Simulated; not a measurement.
# ThMg2 (MgCu2 type): zero-pressure volume and bulk modulus with PBE + D3(BJ)-ATM

One table from this session's results is given with a row withheld; the runs are named, their logs left out.

Computed with an electronic-structure code (DFT PBE + D3(BJ)-ATM, scalar-relativistic, plane waves, PAW, unless a step's input says otherwise).

1 further run of the same task is left out (it didn't finish).

## Starting point

It takes space group Fd-3m (No. 227, cubic). The conventional cell has a = 8.570 Å, b = 8.570 Å, c = 8.570 Å, α = 90.00°, β = 90.00°, γ = 90.00°. Around Th (site symmetry -43m) lie 12 Mg at 3.55 Å and 4 Th at 3.71 Å. Mg (site symmetry -3m) has 6 Mg at 3.03 Å as nearest neighbours.

Structure file:

```cif
data_structure
_symmetry_space_group_name_H-M 'Fd-3m:1'
_symmetry_Int_Tables_number 227
_cell_length_a 8.5700
_cell_length_b 8.5700
_cell_length_c 8.5700
_cell_angle_alpha 90.000
_cell_angle_beta 90.000
_cell_angle_gamma 90.000
_cell_volume 629.42
loop_
_atom_site_label
_atom_site_type_symbol
_atom_site_symmetry_multiplicity
_atom_site_Wyckoff_symbol
_atom_site_fract_x
_atom_site_fract_y
_atom_site_fract_z
_atom_site_occupancy
Th1 Th 8 a 0.25000 0.25000 0.25000 1
Mg1 Mg 16 d 0.12500 0.62500 0.12500 1
```

An earlier run on this cell at PBE gave -0.22 GPa at 26.226 Å³/atom (6×6×6 mesh), a metal on this mesh.

The first run:

input.yaml

```yaml
crystal:
  lattice:
    - [0.0, 4.2849972928, 4.2849972928]
    - [4.2849972928, 0.0, 4.2849972928]
    - [4.2849972928, 4.2849972928, 0.0]
  atoms:
    - { symbol: Th, position: [0.75, 0.75, 0.75] }
    - { symbol: Th, position: [0.5, 0.5, 0.5] }
    - { symbol: Mg, position: [0.125, 0.125, 0.125] }
    - { symbol: Mg, position: [0.625, 0.125, 0.125] }
    - { symbol: Mg, position: [0.125, 0.625, 0.125] }
    - { symbol: Mg, position: [0.125, 0.125, 0.625] }
basis:
  ecutwfc: 420
  ecutrho_ratio: 4
kpoints:
  mp_grid: { grid: [6, 6, 6] }
hamiltonian:
  xc: pbe
  dispersion: d3bjatm
scf:
  occupations: { method: gaussian, width: 0.05 }
output:
  forces: true
  stress: true
  eigenvalues: true
```

Started as:

```
dft run input.yaml --threads 8 --pin off --max-ram 12288MiB --backend cpu --events-out ev --progress --plain --runs-dir out
```

Steps of the session up to this table: At the given cell; Stepping to 25.843 Å³/atom; Stepping to 25.107 Å³/atom; Volume × 1.02 of the new zero; Volume × 1.04 of the new zero; Volume × 1.06 of the new zero; Volume × 1.08 of the new zero.

One table of the session follows, with a row left open; its other results are not shown here.

It belongs to the step «Energy and pressure against volume». 

| volume (Å³/atom) | energy (meV/atom) | pressure (GPa) |
| --- | --- | --- |
| 25.107 | 0.00 | -0.02 |
| 25.609 | ? | ? |
| 26.111 | 6.48 | -1.99 |
| 26.614 | 14.07 | -2.84 |
| 27.116 | 24.21 | -3.62 |

Q: Estimate the row for volume (Å³/atom) = 25.609 from the others.

Worked estimate for «energy (meV/atom)». A straight line through the neighbours (25.107, 0.00) and (26.111, 6.48) gives 0.00 + (6.48 − 0.00) × (25.609 − 25.107) / (26.111 − 25.107) = 3.24; a parabola fitted to 3 rows on both sides gives 1.80.

As computed: energy (meV/atom): 1.70; pressure (GPa): -1.05. In «energy (meV/atom)» the line misses by +1.54 and the parabola by +0.10.

Time and hardware: 8 of the runs behind this (inputs of 6 atoms) took 0.81 to 0.88 s of wall time each (median 0.84 s), on 8 threads of Arm Neoverse V2. For example: PBE single point, 0.84 s. The hosts were shared, so the times are rough. The program was a development build.
